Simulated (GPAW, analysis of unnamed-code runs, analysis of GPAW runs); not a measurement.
# Ti on the Ga site in GaAs: charge-transition level against experiment (GPAW)

Aim: the charge-transition level of the Ti on the Ga site in GaAs, to be set beside the measurement. Set-up: PBE, plane waves 500 eV, 32-site cell, measured lattice, k: the single point 1/4 1/4 1/4 then 2x2x2 shifted, dielectric constants 10.9 and 12.9 (handbook). The model is a cell of 32 host atoms with 1 Ga taken out and 1 Ti put in. The level is the Fermi energy at which two charge states have equal formation energy, after a correction for the images of the charge. The measured lattice removes the functional's error in the volume.

Measured beforehand: (+1/0) level below the conduction-band bottom: 0.9 eV, by DLTS; Ti(4+/3+) donor level, value from Fig. 2 (“Band-Edge Hydrostatic Deformation Potentials in III-V Semiconductors”, 1987, D. D. Nolte, W. Walukiewicz, and E. E. Haller).

Main program and level: GPAW 26.7.0; GPAW plane-wave PAW DFT, PBE; relaxation of all atoms of a defect supercell.

### 1. Starting point

The cell holds 32 atoms: 15 Ga, 1 Ti and 16 As. Its edges and angles: a = 9.792 Å, b = 9.792 Å, c = 9.792 Å, α = 109.5°, β = 109.5°, γ = 109.5°. It derives from GaAs (space group F-43m). Nearest the centre at fractional (0.250, 0.500, 0.250): Ti7 at 0.05 Å, As19 at 2.43 Å, As23 at 2.43 Å, As22 at 2.48 Å, As28 at 2.48 Å, Ga10 at 3.95 Å, Ga1 at 3.95 Å, Ga12 at 3.98 Å. The cell carries charge +1.

The host's primitive cell comes from a first run (GPAW plane-wave PAW DFT, PBE; relaxation of all atoms of a defect-free cell): vectors of 3.998, 3.998 and 3.998 Å. That is 22.59 Å³ an atom. The supercell is built on it.

### 2. Relaxation, charge +1

Every later number rests on the structure around the defect, so the atoms are relaxed at the host's lattice first.

File run.py:

```python
import numpy as np
from ase.io import read, write
from ase.parallel import parprint, world
from gpaw import GPAW, PW
from ase.optimize import BFGS

atoms = read('POSCAR')
calc = GPAW(mode=PW(500),
            xc='PBE',
            kpts=[[0.25, 0.25, 0.25]],
            charge=1,
            occupations={'name': 'fermi-dirac', 'width': 0.01},
            nbands=76,
            convergence={'density': 1e-05, 'forces': 0.001},
            maxiter=150,
            symmetry='off',
            txt='gpaw.txt')
atoms.calc = calc
opt = BFGS(atoms, trajectory='relax.traj', logfile='-')
done = opt.run(fmax=0.02, steps=80)
parprint('Converged:', done)
energy = atoms.get_potential_energy()
forces = atoms.get_forces()
parprint(f'Energy: {energy:.6f} eV, largest force {np.linalg.norm(forces, axis=1).max():.4f} eV/A')
calc.write('gs.gpw')
write('final.xyz', atoms)
for s in range(calc.get_number_of_spins()):
    parprint('Levels (eV), spin', s, calc.get_eigenvalues(kpt=0, spin=s)[-16:].round(3))
```

File POSCAR:

```
Ga Ti Ga As
 1.0000000000000000
    -5.6536999999999988    5.6536999999999997   -5.6536999999999997
     5.6536999999999997    5.6536999999999997    5.6536999999999997
     5.6536999999999997   -5.6536999999999988   -5.6536999999999988
 Ga  Ti  Ga  As 
   6   1   9  16
Direct
  0.0042417071391948  0.0058503104285928  0.0020553454589610
  0.0009294426651752  0.2485497822344173  0.7451109788185445
 -0.0024740266236315  0.4987684771347719  0.5034541843041973
 -0.0032254060002079  0.7529997985673497  0.2494515388581719
  0.2496666849311282  0.0022601253802671  0.7551987770092248
  0.2453099095807915  0.2453893966376886  0.4942837311515055
  0.2530549598598480  0.4982334964778192  0.2536238780748348
  0.2482477038706844  0.7532779225234784 -0.0024384511157058
  0.4943911763751123 -0.0015678512150679  0.4956741394124454
  0.4966049300150641  0.2528502903362029  0.2498603985394261
  0.4960222760012489  0.5004264376864734 -0.0043988909749022
  0.5016473144621316  0.7460648756803551  0.7472046998645333
  0.7486843649562714  0.0030186791041560  0.2541596198552623
  0.7440090113187464  0.2485571194586978 -0.0024757555970988
  0.7533316081320881  0.5022709215819650  0.7561506756420671
  0.7534263642817043  0.7495293596544661  0.4972429289790143
  0.0051429233994139  0.0047795683383379  0.7553332411907542
 -0.0032310762176779  0.2508701337575016  0.4955226570390126
  0.0018631223114953  0.5024560562953589  0.2467823955312620
 -0.0061648124443705  0.7477712825306692 -0.0030916387747695
  0.2540118500198545 -0.0018639616504960  0.5021403054115423
  0.2463662763316629  0.2439380541909024  0.2456502251212729
  0.2537828291650718  0.4979065718075527  0.0021175552456067
  0.2513964758434352  0.7531221980152207  0.7559275248779904
  0.5009232864061075  0.0049312778991645  0.2491686218384520
  0.4966750937042723  0.2445579124442384 -0.0053723084137286
  0.4940088024370532  0.4963195144013309  0.7480891742703836
  0.5060366240196900  0.7516206895782183  0.5027537744340127
  0.7443840881481046 -0.0007129616171128 -0.0031790889424804
  0.7540739431420722  0.2520890532012224  0.7481808780654560
  0.7551206934960532  0.5018876318794342  0.5051974837903140
  0.7455343074945687  0.7444467559013138  0.2483853923258054
```

Started as:

```bash
OMP_NUM_THREADS=1 mpirun -n 4 gpaw python run.py > stdout
```

The program printed:

```text
__  _  _
 | _ |_)|_||  |
 |__||  | ||/\| - 26.7.0

Input parameters:
  mode=PW(ecut=500.0),
  charge=1,
  convergence={'density': 1e-05, 'forces': 0.001},
  kpts=KPoints(kpts=array([[0.25, 0.25, 0.25]])),
  maxiter=150,
  nbands=76,
  occupations=Occupations(name='fermi-dirac', width=0.01),
  symmetry=Symmetry(point_group=False, time_reversal=False),
  xc=XC(name='PBE')

Diagonalizing LCAO Hamiltonian
Converting LCAO to pw mode

                                 As
                              Ga

                                    Ga
                          As
                       Ga      As
                            ATi
                   As            As
                Ga  Ga        Ga  Ga
                        As             As
                      Ga            Ga
            As            As  As
                  As       Ga
               Ga            GaAGa
                       As
                    Ga
                        As  As
                          Ga

Atoms  # Å, Bohr magnetons
|    | symbol |         x |         y |         z |    initial magnetic moments |
|----|--------|-----------|-----------|-----------|-----------------------------|
|  0 |     Ga |  0.020715 |  0.045437 | -0.002526 | ( 0.0000,  0.0000,  0.0000) |
|  1 |     Ga |  5.612605 | -2.802153 | -2.812663 | ( 0.0000,  0.0000,  0.0000) |
|  2 |     Ga |  5.680254 | -0.040479 | -0.012504 | ( 0.0000,  0.0000,  0.0000) |
|  3 |     Ga |  5.685795 |  2.828675 |  2.865146 | ( 0.0000,  0.0000,  0.0000) |
|  4 |     Ga |  2.870905 | -2.845349 | -5.668430 | ( 0.0000,  0.0000,  0.0000) |
|  5 |     Ga |  2.794981 | -0.020265 | -2.794083 | ( 0.0000,  0.0000,  0.0000) |
|  6 |     Ti |  2.820079 |  2.813646 | -0.047747 | ( 0.0000,  0.0000,  0.0000) |
|  7 |     Ga |  2.841503 |  5.676112 |  2.869076 | ( 0.0000,  0.0000,  0.0000) |
|  8 |     Ga | -0.001611 | -0.016118 | -5.606396 | ( 0.0000,  0.0000,  0.0000) |
|  9 |     Ga |  0.034520 |  2.824559 | -2.790751 | ( 0.0000,  0.0000,  0.0000) |
| 10 |     Ga |  0.000030 |  5.658492 |  0.049770 | ( 0.0000,  0.0000,  0.0000) |
| 11 |     Ga |  5.606335 |  2.829719 | -2.842608 | ( 0.0000,  0.0000,  0.0000) |
| 12 |     Ga | -2.778828 |  2.812961 | -5.652712 | ( 0.0000,  0.0000,  0.0000) |
| 13 |     Ga | -2.815134 |  5.625668 | -2.787139 | ( 0.0000,  0.0000,  0.0000) |
| 14 |     Ga |  2.855627 |  2.823751 | -5.694471 | ( 0.0000,  0.0000,  0.0000) |
| 15 |     Ga |  2.789230 |  5.685998 | -2.833295 | ( 0.0000,  0.0000,  0.0000) |
| 16 |     As |  4.268373 | -4.214329 | -4.272482 | ( 0.0000,  0.0000,  0.0000) |
| 17 |     As |  4.238148 | -1.401460 | -1.364924 | ( 0.0000,  0.0000,  0.0000) |
| 18 |     As |  4.225436 |  1.456036 |  1.434969 | ( 0.0000,  0.0000,  0.0000) |
| 19 |     As |  4.245049 |  4.210300 |  4.280008 | ( 0.0000,  0.0000,  0.0000) |
| 20 |     As |  1.392306 | -1.413382 | -4.285596 | ( 0.0000,  0.0000,  0.0000) |
| 21 |     As |  1.375104 |  1.383201 | -1.402561 | ( 0.0000,  0.0000,  0.0000) |
| 22 |     As |  1.392174 |  4.237854 |  1.368230 | ( 0.0000,  0.0000,  0.0000) |
| 23 |     As |  7.110394 |  1.405460 | -1.437181 | ( 0.0000,  0.0000,  0.0000) |
| 24 |     As | -1.395465 |  1.451225 | -4.212915 | ( 0.0000,  0.0000,  0.0000) |
| 25 |     As | -1.455768 |  4.221082 | -1.395021 | ( 0.0000,  0.0000,  0.0000) |
| 26 |     As |  4.242536 |  1.369547 | -4.216408 | ( 0.0000,  0.0000,  0.0000) |
| 27 |     As |  4.230878 |  4.267998 | -1.453960 | ( 0.0000,  0.0000,  0.0000) |
| 28 |     As | -4.230529 |  4.222467 | -4.194582 | ( 0.0000,  0.0000,  0.0000) |
| 29 |     As |  1.391918 |  1.458554 | -7.068062 | ( 0.0000,  0.0000,  0.0000) |
| 30 |     As |  1.424531 |  4.250513 | -4.287939 | ( 0.0000,  0.0000,  0.0000) |
| 31 |     As |  1.398148 |  7.019609 | -1.410445 | ( 0.0000,  0.0000,  0.0000) |

Unit cell  # Å
| periodic |         x |         y |         z |  lengths |     angles |
|----------|-----------|-----------|-----------|----------|------------|
|      yes | -5.653700 |  5.653700 | -5.653700 | 9.792496 | 109.471221 |
|      yes |  5.653700 |  5.653700 |  5.653700 | 9.792496 | 109.471221 |
|      yes |  5.653700 | -5.653700 | -5.653700 | 9.792496 | 109.471221 |

Number of symmetries: 1
Symmetry operations  # r_c * U_cc + t_c -> r_c
|   | kind |            matrix            |
|---|------|------------------------------|
| 0 |  E   |  1, 0, 0,  0, 1, 0,  0, 0, 1 |

BZ-sampling:
  Number of BZ points: 1
  Number of IBZ points: 1

K-points  # in reciprocal-cell coordinates
|   |                                coordinates |     weight |
|---|--------------------------------------------|------------|
| 0 | (  0.25000000,   0.25000000,   0.25000000) | 1.00000000 |

Plane wave coefficients: 18408
Cutoff: 500.0 eV

Spin-components: 1 (collinear spins)
Bands:           76
Projectors:      161
Spin-degeneracy: 2
Datatype:        complex128

Density:
  Valence electrons: 137.0
  Components: 1
  Grid points: [54 54 54]
  Charge: 1.0  # |e|

Potential:
  Grid points: [54 54 54]

species:
  Ga:
    name:    Gallium
    Z:       31.0
    valence: 3
    core:    28
    charge:  0.0  # [|e|]
    compensation charges:
      type: gauss
      rc: 0.37  # [Å]
      lmax: 2
    cutoffs:
      filter: 2.06  # [Å]
      core: 4.17  # [Å]
    projectors
    | kind |    occ | energy [eV] | rcut [Å] |
    |------|--------|-------------|----------|
    |   4s |  2.000 |      -8.945 |    1.164 |
    |   4p |  1.000 |      -2.580 |    1.164 |
    |    s |        |      18.266 |    1.164 |
    |    p |        |      24.631 |    1.164 |
    |    d |        |       0.000 |    1.164 |

    Using partial waves for Ga as LCAO basis

  Ti:
    name:    Titanium
    Z:       22.0
    valence: 12
    core:    10
    charge:  0.0  # [|e|]
    compensation charges:
      type: gauss
      rc: 0.38  # [Å]
      lmax: 2
    cutoffs:
      filter: 2.23  # [Å]
      core: 1.02  # [Å]
    projectors
    | kind |    occ | energy [eV] | rcut [Å] |
    |------|--------|-------------|----------|
    |   3s |  2.000 |     -62.623 |    1.270 |
    |   4s |  2.000 |      -4.466 |    1.270 |
    |   3p |  6.000 |     -38.862 |    1.058 |
    |   4p |  0.000 |      -1.466 |    1.058 |
    |   3d |  2.000 |      -4.258 |    1.058 |
    |    d |        |      22.953 |    1.058 |

    Using partial waves for Ti as LCAO basis

  As:
    name:    Arsenic
    Z:       33.0
    valence: 5
    core:    28
    charge:  0.0  # [|e|]
    compensation charges:
      type: gauss
      rc: 0.33  # [Å]
      lmax: 2
    cutoffs:
      filter: 1.87  # [Å]
[...]
|  6 |     Ti |  2.828956 |  2.825423 |  0.004351 | ( 0.0000,  0.0000,  0.0000) |
[...]
Unit cell  # Å
| periodic |         x |         y |         z |  lengths |     angles |
|----------|-----------|-----------|-----------|----------|------------|
|      yes | -5.653700 |  5.653700 | -5.653700 | 9.792496 | 109.471221 |
|      yes |  5.653700 |  5.653700 |  5.653700 | 9.792496 | 109.471221 |
|      yes |  5.653700 | -5.653700 | -5.653700 | 9.792496 | 109.471221 |

Initialization done in: 0.641 s

convergence criteria:
- Maximum integral of absolute [dens]ity change: 1e-05 electrons / valence electron
- Maximum change in the atomic [forces] across last 2 cycles: 0.001 eV/Ang OR
Maximum error relative to the maximum force is below inf
- Maximum [total energy] change in last 3 cyles: 0.0005 eV / valence electron
- Maximum integral of absolute [eigenst]ate change: 4e-08 eV^2 / valence electron
maximum number of iterations: 150

SCF iterations
|iter     | |      energy | eigst |  dens |force |
|---------|-|-------------|-------|-------|------|
|iter:   1| | -138.295298c| -5.71 |       |      |
|iter:   2| | -138.295294c| -7.03 | -3.74 |      |
|iter:   3| | -138.295278c| -6.76 | -3.80 |      |
|iter:   4| | -138.295276c| -7.14 | -4.15 |      |
|iter:   5| | -138.295276c| -7.18 | -4.55 |      |
|iter:   6| | -138.295275c| -7.46c| -4.58 |      |
|iter:   7| | -138.295275c| -8.30c| -4.91 |      |
|iter:   8| | -138.295275c| -8.43c| -5.28c|-1.89 |
|iter:   9| | -138.295275c| -9.26c| -5.76c|-3.94c|

Converged in 9 steps
SCF loop duration: 12.132 s (1.348 s/step)
Energy contributions relative to reference atoms: (reference = -1800541.664818)

Energy contributions:
  Kinetic:         396.480386
  Coulomb:        -360.860497
  Zero:              0.252267
  External:          0.000000
  Xc:             -174.167432
  Entropy:          -0.000000
  Spinorbit:         0.000000
  ----------------------------
  Free energy:    -138.295275
  Extrapolated:   -138.295275

dipole moment: (3.026572, 2.725172, -189.845331)  # |e|*Ang

Fermi level: 4.666
Eigenvalues  # (at kpt = [0.250, 0.250, 0.250])
| band index |      eig [eV] | occ [0-2] |
|------------|---------------|-----------|
[...]
|        ... |               |           |
[...]
Gap: 1.230 eV
Transition (v -> c):
  (s=0, k=0, n=67, [0.25, 0.25, 0.25]) -> (s=0, k=0, n=68, [0.25, 0.25, 0.25])
No difference between direct/indirect transitions

Forces  # eV/Ang
|        x |        y |        z |
|----------|----------|----------|
[...]
As
                               Ga

                                    Ga
                          As
                       Ga
                            ATi As
                   As            As
                Ga  Ga        Ga  Ga
                        As             As
                      Ga            Ga
            As            As  As
                           Ga
               GaAs          GaAGa
                       As
                    Ga
                        As  As
                          Ga

Atoms  # Å, Bohr magnetons
|    | symbol |         x |         y |         z |    initial magnetic moments |
|----|--------|-----------|-----------|-----------|-----------------------------|
[...]
|  6 |     Ti |  2.828580 |  2.825648 |  0.004693 | ( 0.0000,  0.0000,  0.0000) |
[...]
|  8 |     Ga |  0.015267 |  0.010750 | -5.633135 | ( 0.0000,  0.0000,  0.0000) |
|  9 |     Ga | -0.008891 |  2.844053 | -2.834520 | ( 0.0000,  0.0000,  0.0000) |
| 10 |     Ga | -0.009284 |  5.667048 | -0.007192 | ( 0.0000,  0.0000,  0.0000) |
| 11 |     Ga |  5.664630 |  2.810772 | -2.834855 | ( 0.0000,  0.0000,  0.0000) |
| 12 |     Ga | -2.823825 |  2.822771 | -5.644803 | ( 0.0000,  0.0000,  0.0000) |
| 13 |     Ga | -2.843396 |  5.638916 | -2.810301 | ( 0.0000,  0.0000,  0.0000) |
| 14 |     Ga |  2.826821 |  2.825302 | -5.647020 | ( 0.0000,  0.0000,  0.0000) |
| 15 |     Ga |  2.812723 |  5.670830 | -2.836834 | ( 0.0000,  0.0000,  0.0000) |
[...]
| 24 |     As | -1.412578 |  1.416982 | -4.235541 | ( 0.0000,  0.0000,  0.0000) |
| 25 |     As | -1.415567 |  4.239615 | -1.406303 | ( 0.0000,  0.0000,  0.0000) |
| 26 |     As |  4.235599 |  1.415003 | -4.239907 | ( 0.0000,  0.0000,  0.0000) |
| 27 |     As |  4.239899 |  4.243029 | -1.410746 | ( 0.0000,  0.0000,  0.0000) |
| 28 |     As | -4.236936 |  4.231595 | -4.239246 | ( 0.0000,  0.0000,  0.0000) |
| 29 |     As |  1.418023 |  1.417123 | -7.056390 | ( 0.0000,  0.0000,  0.0000) |
| 30 |     As |  1.418905 |  4.238933 | -4.241952 | ( 0.0000,  0.0000,  0.0000) |
| 31 |     As |  1.419699 |  7.073114 | -1.403236 | ( 0.0000,  0.0000,  0.0000) |

Unit cell  # Å
| periodic |         x |         y |         z |  lengths |     angles |
|----------|-----------|-----------|-----------|----------|------------|
|      yes | -5.653700 |  5.653700 | -5.653700 | 9.792496 | 109.471221 |
|      yes |  5.653700 |  5.653700 |  5.653700 | 9.792496 | 109.471221 |
|      yes |  5.653700 | -5.653700 | -5.653700 | 9.792496 | 109.471221 |

Initialization done in: 0.637 s

convergence criteria:
- Maximum integral of absolute [dens]ity change: 1e-05 electrons / valence electron
- Maximum change in the atomic [forces] across last 2 cycles: 0.001 eV/Ang OR
Maximum error relative to the maximum force is below inf
- Maximum [total energy] change in last 3 cyles: 0.0005 eV / valence electron
- Maximum integral of absolute [eigenst]ate change: 4e-08 eV^2 / valence electron
maximum number of iterations: 150

SCF iterations
|iter     | |      energy | eigst |  dens |force |
|---------|-|-------------|-------|-------|------|
|iter:   1| | -138.295392c| -5.65 |       |      |
|iter:   2| | -138.295386c| -6.99 | -3.74 |      |
|iter:   3| | -138.295371c| -6.79 | -3.80 |      |
|iter:   4| | -138.295369c| -7.15 | -4.14 |      |
|iter:   5| | -138.295369c| -7.56c| -4.56 |      |
|iter:   6| | -138.295369c| -8.25c| -4.80 |      |
|iter:   7| | -138.295369c| -8.10c| -4.89 |      |
|iter:   8| | -138.295369c| -8.36c| -5.29c|-1.98 |
|iter:   9| | -138.295369c| -8.67c| -5.73c|-3.91c|

Converged in 9 steps
SCF loop duration: 11.556 s (1.284 s/step)
Energy contributions relative to reference atoms: (reference = -1800541.664818)

Energy contributions:
  Kinetic:         396.483314
  Coulomb:        -360.863131
  Zero:              0.252275
  External:          0.000000
  Xc:             -174.167827
  Entropy:          -0.000000
  Spinorbit:         0.000000
  ----------------------------
  Free energy:    -138.295369
  Extrapolated:   -138.295369

dipole moment: (3.023704, 2.745355, -189.838581)  # |e|*Ang

Fermi level: 4.666
Eigenvalues  # (at kpt = [0.250, 0.250, 0.250])
| band index |      eig [eV] | occ [0-2] |
|------------|---------------|-----------|
[...]
|        ... |               |           |
[...]
|         68 |         5.560 |     0.000 |
|         69 |         5.561 |     0.000 |
|         70 |         6.394 |     0.000 |
|         71 |         6.396 |     0.000 |
|         72 |         6.399 |     0.000 |
|         73 |         6.608 |     0.000 |
|         74 |         6.608 |     0.000 |
|         75 |         6.609 |     0.000 |

Gap: 1.231 eV
Transition (v -> c):
  (s=0, k=0, n=67, [0.25, 0.25, 0.25]) -> (s=0, k=0, n=68, [0.25, 0.25, 0.25])
No difference between direct/indirect transitions

Forces  # eV/Ang
|        x |        y |        z |
|----------|----------|----------|
[...]
| -0.00868 |  0.00236 | -0.00493 |  # As  24
| -0.00043 | -0.00403 |  0.00343 |  # As  25
| -0.00202 |  0.00254 | -0.00452 |  # As  26
|  0.00456 | -0.00025 |  0.00041 |  # As  27
|  0.00659 |  0.00287 |  0.00007 |  # As  28
| -0.00291 | -0.00437 |  0.00127 |  # As  29
|  0.00168 | -0.01100 | -0.00143 |  # As  30
| -0.00590 |  0.00118 |  0.00601 |  # As  31

# Writing to gs.gpw (mode='')
```

Elapsed: 4.5 min, on 4 MPI ranks of Arm Neoverse V2, shared host; peak memory 1.2 GiB; 18 min of CPU time.

(Part 1 of 4 ends here.)

[Logs are printed without paths, hosts, clocks, repeated set-up lines and the standing remarks that a program may print on its own settings, such as how far it seeks lower states.]

[Hosts, paths, dates, database ids (printed as entryN), source tags and the programs' standing remarks are cut or masked in the printed files.]

[For some hosts the program warned that the k-mesh of the response run may be too coarse for force constants and the static dielectric constant; such warnings are not shown here.]
